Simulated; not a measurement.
Input, command and steps of a relaxation.

```yaml
crystal:
  lattice:
    - [-5.668194, 5.668194, 0.0]
    - [-5.668194, 0.0, 5.668194]
    - [0.0, 5.668194, 5.668194]
  atoms:
    - { symbol: C, position: [0.3738759898, 0.3708478686, 0.374776789] }
    - { symbol: C, position: [0.3756951131, 0.8691953691, 0.8830881872] }
    - { symbol: C, position: [0.8767334425, 0.3770013774, 0.8726312282] }
    - { symbol: C, position: [0.3749632249, 0.3741835679, 0.8782372373] }
    - { symbol: Si, position: [0.9981631051, 0.0020040249, 0.0029828299] }
    - { symbol: Si, position: [0.0032446097, 0.5026137946, 0.9951862831] }
    - { symbol: Si, position: [0.8770661709, 0.8763394708, 0.3771397453] }
    - { symbol: Si, position: [0.3740925467, 0.8755181996, 0.3708190043] }
    - { symbol: Sn, position: [0.5014926271, 0.0021360785, 0.5016288926] }
    - { symbol: Sn, position: [0.9983192581, 0.4985235137, 0.5005346362] }
    - { symbol: Sn, position: [0.4990300715, 0.5051702467, 0.4977963678] }
    - { symbol: Sn, position: [0.8765866856, 0.8745331251, 0.8741732903] }
    - { symbol: Pb, position: [0.5022696909, 0.9960091111, 0.0004416104] }
    - { symbol: Pb, position: [0.9984746463, 0.9997956397, 0.5016440727] }
    - { symbol: Pb, position: [0.4999052832, 0.5006651958, 0.9965197849] }
    - { symbol: Pb, position: [0.8686718854, 0.374487064, 0.3808904906] }
  symmetry: { detect: false }
basis:
  ecutwfc: 420
kpoints:
  mp_grid: { grid: [2, 2, 2], shift: [0.5, 0.5, 0.5] }
hamiltonian:
  xc: pbe
scf:
  occupations: { method: gaussian, width: 0.1 }
  lower_state_search: "off"
output:
  forces: true
  stress: true
  eigenvalues: true
relax:
  adjacent_minimum: "off"
  f_tol: 0.04
  max_steps: 50
  cell: { stress_tol: 0.3 }
```

```bash
dft run input.yaml --threads 4 --pin off --max-ram 9216MiB --backend cpu --events-out ev --progress --plain --runs-dir out
```

Level of theory: DFT PBE, scalar-relativistic, plane waves, PAW.

Of 30 frames 10 are shown, positions in Å and forces in eV/Å; the SCF threshold varies from step to step. Steps run on the plane waves of an earlier cell, with a Pulay correction in the pressure. The basis is chosen afresh for the last frame, the zero of the energies, and at times for earlier ones too; energy and pressure can step there, also at an unchanged geometry. Here that happened at step 23 (-3 meV/atom, 0.2 GPa); frames between the last choice of the basis and such a step carry an error that grows, as the cell changes, to that size. The mark taken_back stands on steps that the optimiser undid.

```xyz
16
Lattice="-5.6682 5.6682 0.0000 -5.6682 0.0000 5.6682 0.0000 5.6682 5.6682" Properties=species:S:1:pos:R:3:forces:R:3 pbc="T T T" step=1 free_energy_over_end_meV_per_atom=688.55 pressure_GPa=8.40
C    -4.2212    4.2435    4.2263    0.2379    0.4087    0.5846
C    -7.0563    7.1350    9.9323    0.1775   -1.4449    0.4945
C    -7.1064    9.9157    7.0832   -0.2811    1.2311   -0.3577
C    -4.2463    7.1034    7.0990    0.5744   -1.3737    0.2257
Si   -5.6691    5.6747    0.0283   -2.9600    1.1241    0.9861
Si   -2.8673    5.6593    8.4898    0.2651    0.4495   -4.1114
Si   -9.9386    7.1091    7.1050   -0.5543   -1.4410   -1.6943
Si   -7.0830    4.2223    7.0645    0.0239    0.8629    0.9704
Sn   -2.8547    5.6859    2.8554    0.4347   -0.4842    2.8526
Sn   -8.4844    8.4958    5.6629   -2.5878    5.3797    2.0625
Sn   -5.6920    5.6502    5.6850    5.9179   -2.5687    2.2608
Sn   -9.9257    9.9236    9.9120   -0.2537    4.4293    0.1241
Pb   -8.4925    2.8495    5.6481    1.6803   -5.1831    1.7910
Pb  -11.3266    8.5030    8.5105    0.0505    0.7144   -4.3625
Pb   -5.6714    8.4820    8.4863    0.1779    0.3170    0.2600
Pb   -7.0465    7.0828    4.2816   -2.9033   -2.4213   -2.0867
16
Lattice="-5.6913 5.7443 -0.0039 -5.6538 0.0336 5.6843 -0.0178 5.7226 5.7001" Properties=species:S:1:pos:R:3:forces:R:3 pbc="T T T" step=4 free_energy_over_end_meV_per_atom=97.62 pressure_GPa=1.00
C    -4.1719    4.3719    4.3475    0.0723    0.1364    0.0954
C    -6.9941    6.9449   10.1538   -0.1456   -0.3336    0.1633
C    -7.2381   10.3874    7.0040   -0.3425    1.0177   -0.4441
C    -4.0765    6.9224    7.1889    0.0396   -0.1952   -0.3247
Si   -6.0990    5.8499    0.0482   -0.8719   -0.1356    0.5098
Si   -2.8817    5.7576    8.0237    0.5679   -0.4106   -1.2164
Si   -9.9642    7.0630    6.9724    0.1247   -0.3422   -0.2824
Si   -7.1387    4.4143    7.0997   -0.1531    0.3885    0.0369
Sn   -2.8460    5.7457    3.1336    0.0460   -0.0080    0.4449
Sn   -8.5908    8.9877    5.7542    0.0359    0.5338    0.1903
Sn   -5.3130    5.6626    5.7667    0.6073   -0.0950    0.1951
Sn   -9.9306   10.3414   10.0154    0.2194    0.6883    0.4291
Pb   -8.4369    2.5971    5.7135    0.0877   -0.6137    0.0604
Pb  -11.3055    8.6349    8.3825    0.3830   -0.1628   -0.4725
Pb   -5.6876    8.5921    8.5777    0.0456   -0.0471    0.1097
Pb   -7.2690    7.0163    4.2814   -0.7165   -0.4205    0.5054
16
Lattice="-5.9677 6.0958 -0.0295 -5.6510 0.2872 5.6488 -0.2412 5.8251 5.6948" Properties=species:S:1:pos:R:3:forces:R:3 pbc="T T T" step=7 free_energy_over_end_meV_per_atom=28.90 pressure_GPa=0.14
C    -4.3925    4.6174    4.3584   -0.0514   -0.0416   -0.0886
C    -7.2479    7.4140   10.0571    0.1340   -0.2385    0.1307
C    -7.8990   11.1831    6.8640    0.1066    0.0157    0.0393
C    -4.3626    7.2249    7.0736    0.1389   -0.2071   -0.0046
Si   -6.5640    6.3354    0.0709   -0.1411    0.2858   -0.2164
Si   -3.1554    6.0620    7.8329   -0.2014    0.1918    0.0737
Si  -10.1194    7.4445    6.8059    0.0576   -0.1584   -0.2640
Si   -7.2074    4.6389    7.2740    0.0645    0.0171    0.0398
Sn   -3.0398    5.9051    3.1481    0.0265   -0.0789    0.1365
Sn   -9.0288    9.6920    5.7535   -0.2036    0.1100   -0.0386
Sn   -5.5592    5.9489    5.7161    0.0594   -0.0695    0.1033
Sn  -10.4133   11.1661   10.0929   -0.0323    0.1393   -0.1171
Pb   -8.5229    3.0117    5.5532   -0.0012   -0.0846    0.2416
Pb  -11.4089    9.0543    8.3449   -0.0775   -0.0176    0.0578
Pb   -5.9676    8.8946    8.4451    0.0341    0.1836    0.0181
Pb   -7.8063    7.4162    4.4492    0.0869   -0.0475   -0.1116
16
Lattice="-5.8561 6.1932 0.0272 -5.6559 0.2273 5.6290 -0.2830 5.9373 5.5733" Properties=species:S:1:pos:R:3:forces:R:3 pbc="T T T" step=11 free_energy_over_end_meV_per_atom=13.68 pressure_GPa=-0.16
C    -4.4653    4.7413    4.3595    0.0351    0.0237   -0.0459
C    -7.3431    7.5252    9.9830   -0.0346    0.0607   -0.0903
C    -7.8076   11.4732    6.8843    0.0428    0.1262   -0.1130
C    -4.3850    7.4031    6.9999    0.0262    0.0539   -0.0251
Si   -6.5070    6.5248    0.1419    0.0322   -0.1139    0.1548
Si   -3.1746    6.2953    7.7978    0.0343   -0.0368   -0.0351
Si   -9.7841    7.0961    6.3635    0.0267   -0.0347   -0.1447
Si   -6.9349    4.5770    7.4705   -0.1307   -0.0167    0.0658
Sn   -3.0091    5.9146    3.1481   -0.0323   -0.0856    0.0512
Sn   -9.0781    9.9608    5.9204    0.0192   -0.0415    0.0126
Sn   -5.6382    6.0818    5.7383    0.0371    0.0826   -0.0749
Sn  -10.5753   11.2066    9.6986   -0.0055    0.0534    0.0935
Pb   -8.5051    3.0933    5.6758   -0.0008   -0.0780   -0.0066
Pb  -11.0394    8.6942    8.1146   -0.0308   -0.0267    0.0725
Pb   -6.0458    9.0951    8.3869    0.0080   -0.0164    0.0391
Pb   -7.7070    7.7721    4.4513   -0.0271    0.0497    0.0462
16
Lattice="-5.8053 6.3371 0.0672 -5.6447 0.2278 5.6201 -0.3764 6.0278 5.4714" Properties=species:S:1:pos:R:3:forces:R:3 pbc="T T T" step=14 free_energy_over_end_meV_per_atom=11.29 pressure_GPa=0.22
C    -4.5020    4.7981    4.3495   -0.0355   -0.0185    0.0544
C    -7.3905    7.6078    9.8363   -0.0084    0.0669   -0.0605
C    -7.8359   11.8585    6.8250   -0.1812   -0.1562    0.0445
C    -4.4601    7.5675    6.8825   -0.1252    0.1318    0.0368
Si   -6.4295    6.7515    0.2046    0.1418   -0.0039   -0.0337
Si   -3.2476    6.4948    7.7016    0.0345   -0.1074    0.0589
Si   -9.7007    7.0956    6.3261   -0.0279   -0.0608   -0.0639
Si   -6.9107    4.6069    7.4412    0.0595   -0.0232   -0.0274
Sn   -3.0424    5.8900    3.1079   -0.0026   -0.0146   -0.0393
Sn   -9.1234   10.2225    6.0739    0.0989    0.1817    0.0241
Sn   -5.7216    6.2019    5.6576   -0.0396   -0.1181   -0.0442
Sn  -10.5797   11.4452    9.5888    0.0415   -0.0283   -0.0268
Pb   -8.4713    3.1096    5.6078    0.0816    0.1037    0.0125
Pb  -10.9484    8.7941    8.1322   -0.0375    0.0801   -0.0088
Pb   -6.1187    9.1699    8.2871    0.0180    0.0152   -0.0256
Pb   -7.7497    8.0990    4.5132   -0.0181   -0.0484    0.0989
16
Lattice="-5.7789 6.5454 0.0242 -5.6073 0.1958 5.5853 -0.4293 6.1404 5.3518" Properties=species:S:1:pos:R:3:forces:R:3 pbc="T T T" step=17 free_energy_over_end_meV_per_atom=6.92 pressure_GPa=0.07
C    -4.4873    4.8781    4.2698    0.0053    0.0447    0.0478
C    -7.3803    7.7296    9.6162    0.0069   -0.0019    0.0132
C    -7.9019   12.3170    6.6322   -0.0674   -0.1931    0.0438
C    -4.5285    7.7994    6.7584    0.0144    0.0185    0.0536
Si   -6.4059    7.0225    0.1292   -0.0635    0.0634   -0.1085
Si   -3.3193    6.7085    7.5752   -0.0283   -0.0047    0.0289
Si   -9.6930    7.1026    6.2329    0.0028    0.0090    0.0534
Si   -6.8141    4.6745    7.3347    0.0093    0.0474    0.0620
Sn   -3.0532    5.9534    2.9939    0.0262    0.0347   -0.0034
Sn   -9.1059   10.5841    6.0299    0.1287    0.0831   -0.0171
Sn   -5.7215    6.3052    5.5390   -0.0105   -0.0337   -0.0760
Sn  -10.4732   11.6745    9.3927    0.0089   -0.0254   -0.0766
Pb   -8.3789    3.1487    5.5424    0.0129    0.0096   -0.0421
Pb  -10.9017    9.0203    7.9934    0.0181   -0.0366    0.0173
Pb   -6.1481    9.3106    8.0932   -0.0609    0.0010   -0.0442
Pb   -7.7951    8.2928    4.5837   -0.0031   -0.0160    0.0477
16
Lattice="-5.7686 6.7456 -0.0410 -5.5590 0.1686 5.5719 -0.4983 6.2063 5.2421" Properties=species:S:1:pos:R:3:forces:R:3 pbc="T T T" step=20 free_energy_over_end_meV_per_atom=5.45 pressure_GPa=0.04
C    -4.5034    4.9750    4.1933   -0.0305    0.0225   -0.0688
C    -7.4151    7.8382    9.4750   -0.0027    0.0095   -0.0477
C    -7.9359   12.5978    6.4426    0.0340   -0.0239   -0.0258
C    -4.5463    7.9213    6.6913   -0.0812   -0.0010   -0.0466
Si   -6.4195    7.2562    0.0129   -0.0689    0.0140    0.1130
Si   -3.3343    6.8108    7.4670    0.0729   -0.1056   -0.0414
Si   -9.6826    7.2272    6.1449    0.0124   -0.0261    0.0034
Si   -6.7887    4.7616    7.2882    0.0202    0.0350    0.0245
Sn   -3.1214    6.0719    2.8899    0.0386   -0.0325   -0.0293
Sn   -9.0893   10.8491    5.8541   -0.0171    0.0833    0.0650
Sn   -5.7234    6.3834    5.4628    0.0098   -0.0652    0.0352
Sn  -10.4256   11.8926    9.1870   -0.0416   -0.0210   -0.0012
Pb   -8.3462    3.1846    5.5033    0.0646    0.0544    0.0357
Pb  -10.8832    9.2435    7.8233    0.0149    0.0365    0.0008
Pb   -6.2142    9.4071    7.9241   -0.0457    0.0168   -0.0022
Pb   -7.7639    8.4529    4.5953    0.0202    0.0034   -0.0145
16
Lattice="-5.7474 6.9293 -0.0821 -5.5317 0.1336 5.5271 -0.5259 6.3213 5.1347" Properties=species:S:1:pos:R:3:forces:R:3 pbc="T T T" step=24 free_energy_over_end_meV_per_atom=2.16 pressure_GPa=-0.05 taken_back
C    -4.5312    5.0871    4.0598   -0.0160    0.0713    0.0477
C    -7.4047    7.9797    9.3396   -0.0686   -0.0051    0.1228
C    -7.9389   12.8141    6.2288    0.0340    0.2130    0.0584
C    -4.5428    8.0451    6.6295    0.0841   -0.0940   -0.2159
Si   -6.4160    7.4992    0.0042    0.0158   -0.1710   -0.0934
Si   -3.3180    6.8745    7.3114   -0.0456   -0.0685    0.0641
Si   -9.6473    7.4058    6.0595    0.0557   -0.0353   -0.0452
Si   -6.7395    4.8750    7.2167    0.0167    0.0574    0.0374
Sn   -3.1262    6.2226    2.8102   -0.0451   -0.0461   -0.0147
Sn   -9.1185   11.0897    5.6678    0.0056    0.0691   -0.0973
Sn   -5.7178    6.4998    5.3645    0.0054   -0.1150   -0.0272
Sn  -10.3644   12.1463    9.0354    0.0048    0.0388    0.0365
Pb   -8.3017    3.2161    5.5023   -0.0240   -0.0008   -0.0274
Pb  -10.8390    9.5027    7.6884    0.0158    0.0076   -0.0048
Pb   -6.2498    9.5302    7.7509   -0.0181    0.0570    0.0567
Pb   -7.7273    8.6432    4.5046   -0.0204    0.0216    0.1023
16
Lattice="-5.7911 6.9932 -0.1028 -5.5424 0.1460 5.5406 -0.5818 6.3087 5.1048" Properties=species:S:1:pos:R:3:forces:R:3 pbc="T T T" step=27 free_energy_over_end_meV_per_atom=0.31 pressure_GPa=0.00
C    -4.5893    5.1055    4.0339    0.0070   -0.0118    0.0107
C    -7.4906    7.9824    9.3296   -0.0093   -0.0009    0.0246
C    -8.0227   12.9202    6.2213   -0.0052    0.0175   -0.0238
C    -4.6132    8.0347    6.5594    0.0098   -0.0044   -0.0250
Si   -6.4555    7.5542   -0.0340    0.0420   -0.0527    0.0120
Si   -3.3925    6.8992    7.3003    0.0069   -0.0233    0.0587
Si   -9.6966    7.4700    6.0484   -0.0123    0.0148   -0.0076
Si   -6.7904    4.8958    7.2345    0.0065    0.0105   -0.0014
Sn   -3.1988    6.2264    2.7662   -0.0014    0.0060   -0.0084
Sn   -9.1980   11.2028    5.6166    0.0144    0.0001   -0.0125
Sn   -5.7993    6.4839    5.3315   -0.0204   -0.0002    0.0132
Sn  -10.4543   12.2206    9.0003    0.0093   -0.0111    0.0041
Pb   -8.3304    3.2346    5.4987   -0.0227    0.0260   -0.0146
Pb  -10.8975    9.5906    7.6418    0.0115    0.0009    0.0004
Pb   -6.3236    9.5142    7.7341   -0.0362    0.0122   -0.0465
Pb   -7.7680    8.7325    4.5369    0.0003    0.0163    0.0161
16
Lattice="-5.7948 7.0028 -0.1083 -5.5366 0.1499 5.5392 -0.5897 6.3048 5.0994" Properties=species:S:1:pos:R:3:forces:R:3 pbc="T T T" step=30 free_energy_over_end_meV_per_atom=0.00 pressure_GPa=0.01
C    -4.6026    5.1083    4.0234   -0.0077   -0.0035   -0.0028
C    -7.4945    7.9855    9.3259   -0.0067    0.0028    0.0035
C    -8.0342   12.9273    6.2061   -0.0038    0.0198   -0.0047
C    -4.6148    8.0302    6.5564    0.0023   -0.0038   -0.0033
Si   -6.4541    7.5571   -0.0454    0.0105   -0.0106    0.0104
Si   -3.3942    6.8946    7.3033    0.0066   -0.0134   -0.0046
Si   -9.6908    7.4905    6.0398   -0.0083    0.0029    0.0005
Si   -6.7922    4.9030    7.2393    0.0053   -0.0028    0.0050
Sn   -3.2116    6.2314    2.7588   -0.0033    0.0093   -0.0085
Sn   -9.2088   11.2153    5.5916    0.0015   -0.0040    0.0111
Sn   -5.8074    6.4841    5.3313   -0.0001    0.0019   -0.0025
Sn  -10.4503   12.2209    8.9979    0.0006    0.0096   -0.0049
Pb   -8.3269    3.2433    5.4984    0.0000   -0.0093    0.0029
Pb  -10.8970    9.6065    7.6246    0.0032   -0.0025   -0.0042
Pb   -6.3388    9.5099    7.7156    0.0006    0.0019   -0.0006
Pb   -7.7580    8.7556    4.5351   -0.0006    0.0017    0.0028
```

The run took 5.6 min on 4 threads of Intel(R) Xeon(R) Processor @ 2.50GHz (Skylake/Cascade Lake), with other jobs on the host, peak memory 1 GiB.

The k mesh is coarse. Spin–orbit coupling is left out, which can shift energies with elements as heavy as these.